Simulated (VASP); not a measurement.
PrSb, 2 atoms in the cell. It takes space group Fm-3m (No. 225, cubic). The conventional cell has a = 6.361 Å, b = 6.361 Å, c = 6.361 Å, α = 90.00°, β = 90.00°, γ = 90.00°. Around Pr (site symmetry m-3m) lie 6 Sb at 3.18 Å. Around Sb (site symmetry m-3m) lie 6 Pr at 3.18 Å. The cell was built by a generator and isn't the measured one.

| Item | Value |
| --- | --- |
| Program | VASP 6.6.1 |
| Task | single point |
| Functional | PBE |
| Potentials or basis | VASP PAW PBE potentials, release 64 (Pr, Sb) |
| Cutoff | 520 eV |
| k mesh | 6 × 6 × 6 |
| Occupations | gaussian, width 0.05 eV |
| Spin | collinear spin, typed start |
| Starting moments | [2.0, 0.0] μB |
| Hubbard terms | Pr f U = 6.0 eV |
| Dipole correction | no |
| Further INCAR settings | ALGO = Normal; EDIFF = 1e-06; NBANDS = 20 |

Potentials or basis: VASP PAW PBE potentials, release 64 (Pr, Sb).

The run is started by

```sh
$ cat potpaw_PBE.64/Pr/POTCAR potpaw_PBE.64/Sb/POTCAR > POTCAR
$ mpirun -np 1 vasp_std > vasp.out
```

Hardware: 1 thread of Intel(R) Xeon(R) Platinum 8488C (Sapphire Rapids), with other jobs on the host.

**Question.** Estimate the wall time of this run.

**Answer.** Run time: 85 s on 1 thread of Intel(R) Xeon(R) Platinum 8488C (Sapphire Rapids), on a shared host, peak memory 0.26 GiB. Counts: scf iterations 22, k points 16.
